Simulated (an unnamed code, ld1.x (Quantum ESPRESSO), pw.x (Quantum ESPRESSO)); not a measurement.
## Zr: does the TM potential hold in the solid?

ld1.x (Quantum ESPRESSO) 7.5 input, shortened:

```
&input
   title='Zr', zed=40., rel=1, dft='PW', iswitch=3,
   config='[Kr] 4d2 5s0 5p0'
 /
 &inputp
   pseudotype=2, tm=.true., lloc=0,
   nlcc=.true., new_core_ps=.true., rcore=1.30
 /
3
5P  2  1   0.00   0.00  3.10  3.10  0.0
4D  3  2   2.00   0.00  2.85  2.85  0.0
5S  1  0   0.00   0.00  2.85  2.85  0.0
 &test
   configts(1)='4d2 5s0 5p0'
 /
```

Atomic tests: cutoffs needed: 21 Ry and 30 Ry (the cutoffs (Ry, on a coarse ladder) from which the occupation-weighted sum of valence levels, in a spherical-Bessel basis at the reference potential, stays within 10 and 1 mRy of its value at 400 Ry); ghost test: no extra level below or beside the all-electron valence levels (p, d, s, f tested) (spherical-Bessel basis up to 400 Ry, 20 bohr box); configuration tests: 1 of 9 tests not solved or not reliable.

Crystal test: sc Zr in pw.x 7.5, no spin, 12³ k-points, Fermi–Dirac smearing 0.01 Ry, cutoffs 50/200 Ry. The reference is all-electron LAPW (unnamed code) with the same functional, mesh and smearing; V0 and B0 come from Birch–Murnaghan fits to the pressures at five volumes. Errors are pseudo minus all-electron; Δ is the rms difference of the E(V) curves that follow from these fits, minima aligned, over ±6 % about the mean V0. Mesh and smearing are coarse, so the numbers serve the comparison and aren't converged zero-temperature values; the lattice is a test structure that the element need not adopt.

All-electron: a0 = 2.838 Å (V0 = 22.86 Å³/atom), B0 = 76.9 GPa.

How far does the potential miss the all-electron equation of state?

mean pressure error (GPa): +5.87. The pressure does not cross zero within the volumes sampled, so no fit is given. The largest radius (3.10 bohr) exceeds half the bond length (2.69 bohr), so the spheres overlap, which is one possible source of error among others. This is a poor potential for the solid. Atomic configuration tests: 1 of 9 tests not solved or not reliable.

| V (Å³/atom) | P all-electron (GPa) | P pseudo (GPa) |
| --- | --- | --- |
| 21.818 | 3.91 | 10.64 |
| 22.392 | 1.66 | 7.94 |
| 22.966 | -0.34 | 5.51 |
| 23.540 | -2.13 | 3.32 |
| 24.114 | -3.72 | 1.34 |

At the middle volume, how do free energy and pressure move when the wave cutoff is lowered (ecutrho kept at four times it)?

```
cutoff (Ry)  shift of F (meV/atom)  shift of P (GPa)
         22                  +64.5             -3.51
         30                   +2.3             -0.00
         40                   +0.6             -0.01
```

The run at the middle volume (84 k-points, 9 iterations) took about 4.8 s on one core of a shared host (AMD EPYC 9R14, 192 threads, 1480 GiB, load 97).
